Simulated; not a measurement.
Si2N2O under strain: Electric field gradients

The cell is a measured structure from the Crystallography Open Database (COD), relaxed with PBE at fixed cell and then changed (z stretched by 2 %, ions relaxed).

```
CELL_PARAMETERS angstrom
4.43450 -2.74650 0.00000
4.43450 2.74650 0.00000
0.00000 0.00000 4.94598
ATOMIC_POSITIONS crystal
Si 0.02601 0.32843 0.27636
Si 0.97399 0.67157 0.77636
Si 0.67157 0.97399 0.27636
Si 0.32843 0.02601 0.77636
N 0.09335 0.34134 0.61887
N 0.90665 0.65866 0.11887
N 0.65866 0.90665 0.61887
N 0.34134 0.09335 0.11887
O 0.78218 0.21782 0.22554
O 0.21782 0.78218 0.72554
```

Sites (sets of like atoms) are named by element and the number of their first atom in this list.

The numbers come from a DFT calculation (PBE, plane waves and PAW, scalar-relativistic, 420 eV cutoff, Γ-centred 7×7×6 k-points, Fermi–Dirac smearing 0.02 eV).

V_zz is the principal component of the electric field gradient with the largest magnitude, η = (V_xx − V_yy)/V_zz and C_Q = eQV_zz/h.

¹⁴N: I = 1, Q = 20.44 mb; O-17: I = 5/2, Q = -25.58 mb. Nuclear quadrupole moments: year-2017 set (Pyykkö).

| site | atoms (order as listed) | first shell | V_zz (10²¹ V/m²) | η | C_Q (MHz) |
| --- | --- | --- | --- | --- | --- |
| Si | 1, 2, 3, 4 | 1 O at 1.63 Å, 3 N at 1.73–1.74 Å | -0.75 | 0.55 | – |
| N | 5, 6, 7, 8 | 3 Si at 1.73–1.74 Å | -5.06 | 0.10 | -2.50 |
| O | 9, 10 | 2 Si at 1.63 Å, angle 148° | 9.04 | 0.07 | -5.59 |

At N V_zz stands upright on the plane through its three neighbours (within 3°). At O V_zz runs parallel to the line that joins its two neighbours (within 1°).

Si has no stable isotope with a ground-state quadrupole moment in the table, so no C_Q is given.

Time and hardware: the run behind this (10 atoms in its input) needed 21 s on 4 threads of Intel Xeon Platinum 8488C (Sapphire Rapids), with a peak memory of 0.6 GiB. Command: `dft run input.yaml --threads 4 --pin off --max-ram 8192MiB --backend cpu --events-out ev --progress --plain --runs-dir out`. The host was shared, so the time is rough. The program was a development build.
